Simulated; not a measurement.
The cell is Mg2SO as one 4-atom ordering (R3m) on the zincblende lattice; cell and atoms were relaxed with r2SCAN. It is trigonal, R3m (No. 160); a = 3.594 Å, c = 18.089 Å in the conventional setting, 16.86 Å³ an atom. O is surrounded by 4 Mg at 1.96–2.15 Å; S is surrounded by 4 Mg at 2.34–2.43 Å; Mg is surrounded by 3 O at 2.15 Å and 1 S at 2.43 Å; Mg is surrounded by 1 O at 1.96 Å and 3 S at 2.34 Å.

4 runs of the program on this cell differ in the functional (and in the settings that go with it). Levels are in eV from each run's valence top; v1 is the last filled band, c1 the first empty one.

Run A, mean stress 0.0 GPa (compression positive):

| point | v5 | v3 | v1 | c1 | c2 | c3 |
| --- | --- | --- | --- | --- | --- | --- |
| Γ | -2.39 | -1.60 | 0.00 | 1.85 | 6.91 | 8.29 |
| T | -3.22 | -2.38 | -0.01 | 3.68 | 5.67 | 7.27 |
| H₂ | -3.65 | -2.57 | -1.78 | 4.86 | 5.83 | 7.10 |

Run B, mean stress -0.1 GPa (compression positive):

| point | v5 | v3 | v1 | c1 | c2 | c3 |
| --- | --- | --- | --- | --- | --- | --- |
| Γ | -2.69 | -1.77 | 0.00 | 2.36 | 7.35 | 8.95 |
| T | -3.60 | -2.69 | -0.01 | 4.27 | 6.20 | 7.83 |
| H₂ | -4.01 | -2.75 | -1.84 | 5.45 | 6.47 | 7.70 |

Run C, mean stress -0.1 GPa (compression positive):

| point | v5 | v3 | v1 | c1 | c2 | c3 |
| --- | --- | --- | --- | --- | --- | --- |
| Γ | -2.71 | -1.77 | 0.00 | 3.05 | 8.08 | 9.69 |
| T | -3.64 | -2.71 | -0.01 | 4.99 | 6.92 | 8.58 |
| H₂ | -4.06 | -2.78 | -1.85 | 6.18 | 7.20 | 8.44 |

Run D, mean stress +1.9 GPa (compression positive):

| point | v5 | v3 | v1 | c1 | c2 | c3 |
| --- | --- | --- | --- | --- | --- | --- |
| Γ | -2.26 | -1.51 | 0.00 | 1.31 | 6.16 | 7.61 |
| T | -3.13 | -2.26 | -0.01 | 3.16 | 5.01 | 6.60 |
| H₂ | -3.57 | -2.53 | -1.72 | 4.35 | 5.32 | 6.45 |

Question: Match the runs to PBE, r2SCAN, HSE06, PBE0.

Answer: A is r2SCAN, B is HSE06, C is PBE0, D is PBE. In order of the gap: PBE 1.31, r2SCAN 1.85, HSE06 2.36, PBE0 3.05 eV.

Note: simulated data, non-magnetic, for a generated structure that need not be the stable one.

The stress of a hybrid is loosely converged in these runs.

Wall times with 4 atoms in the input: PBE band structure, 5.7 s; r2SCAN single point, 10 s; PBE relaxation, 25 s; r2SCAN relaxation, 37 s; HSE06 single point, 2.1 min; PBE0 single point, 2.1 min. They ran on 2 threads of Arm Neoverse V2. Launch command: `dft run input.yaml --threads 2 --pin off --max-ram 2211MiB --backend cpu --events-out ev --progress --plain --runs-dir out`. This isn't a like-for-like benchmark. The hosts were shared, so the times are rough. The program was a development build.
